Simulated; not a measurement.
# Te3As2: the cost of one run

Program: an electronic-structure code. Level of theory: DFT PBE, plane waves, PAW, scalar-relativistic, no spin polarisation. These are calculated values, not measurements.

**1. The starting structure**

The cell holds 10 atoms (As4Te6): a = 3.950 Å, b = 7.281 Å, c = 9.673 Å, α = 85.73°, β = 90.15°, γ = 105.57°.

Structure file:

```cif
data_structure
_symmetry_space_group_name_H-M 'P 1'
_symmetry_Int_Tables_number 1
_cell_length_a 3.9504
_cell_length_b 7.2810
_cell_length_c 9.6728
_cell_angle_alpha 85.730
_cell_angle_beta 90.146
_cell_angle_gamma 105.573
_cell_volume 267.21
loop_
_atom_site_label
_atom_site_type_symbol
_atom_site_fract_x
_atom_site_fract_y
_atom_site_fract_z
_atom_site_occupancy
As1 As 0.58364 0.23110 0.55685 1
As2 As 0.38541 0.78418 0.45372 1
As3 As 0.19305 0.41287 0.85110 1
As4 As 0.78272 0.58770 0.14712 1
Te1 Te 0.03742 0.08900 0.70692 1
Te2 Te 0.93430 0.92531 0.29337 1
Te3 Te 0.75840 0.54188 0.65792 1
Te4 Te 0.18205 0.42172 0.34310 1
Te5 Te 0.38150 0.75227 0.95227 1
Te6 Te 0.59172 0.24048 0.04967 1
```

**2. Dynamics**

File input.yaml:

```yaml
crystal:
  lattice:
    - [0.005749, 3.950366, 0.005527]
    - [7.010765, -1.964919, 0.038141]
    - [0.796986, -0.012308, -9.639865]
  atoms:
    - { symbol: As, position: [0.58364, 0.231101, 0.556849] }
    - { symbol: As, position: [0.385407, 0.784181, 0.453725] }
    - { symbol: As, position: [0.193047, 0.412868, 0.851103] }
    - { symbol: As, position: [0.782719, 0.5877, 0.14712] }
    - { symbol: Te, position: [0.037425, 0.088995, 0.706916] }
    - { symbol: Te, position: [0.934304, 0.925308, 0.29337] }
    - { symbol: Te, position: [0.758405, 0.541879, 0.657923] }
    - { symbol: Te, position: [0.182053, 0.421717, 0.343103] }
    - { symbol: Te, position: [0.381499, 0.752267, 0.952265] }
    - { symbol: Te, position: [0.591719, 0.240484, 0.049674] }
kpoints:
  mp_grid: { grid: [4, 2, 2] }
magnetization:
  spin_polarized: false
scf:
  occupations: { method: fermi_dirac, width: 0.05 }
hamiltonian:
  pseudopotentials: { kind: paw }
  xc: pbe
basis:
  ecutwfc: 420
md:
  timestep: 0.5
  n_steps: 40
  ensemble: nvt_nose_hoover
  temperature: 300.0
  initial_velocities: maxwell_boltzmann
  seed: 273195
```

Run with:

```console
> dft run input.yaml --threads 2 --pin off --max-ram 2560MiB --backend cpu --events-out ev --progress --plain --runs-dir out
```

What time and memory should one allow on 2 threads of Arm Neoverse V2, shared host?

About 3.6 min, with a peak of 0.83 GiB.
